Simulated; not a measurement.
## Cell size: Sn started on a Ga site in zincblende GaAs, PBEsol

Calculated with an electronic-structure code (density functional theory, PAW, plane waves); no spin–orbit coupling unless a column names it. The same defect in supercells of different size, relaxed with PBEsol. Formation energies against the elements, Fermi level at the valence top; assumed dielectric constant 12.9. The cell of about 128 atoms has the shape of the primitive cell, so its k point is another point of the crystal's zone.

```tsv
charge	atoms	k point	without corrections (eV)	monopole (eV)	alignment (eV)	corrected (eV)	moment (μB)	wall time, shared host (relaxation)
+1	64	(¼, ¼, ¼)	0.25	0.14	0.05	0.44	0 (no spin)	7.2 s on NVIDIA GB300
+1	128	(¼, ¼, ¼)	0.32	0.11	0.04	0.47	0 (no spin)	10 s on NVIDIA GB200
```

Question: How far do the cells differ, before and after the corrections?

Answer: q = +1: 0.07 eV before, 0.03 eV after.
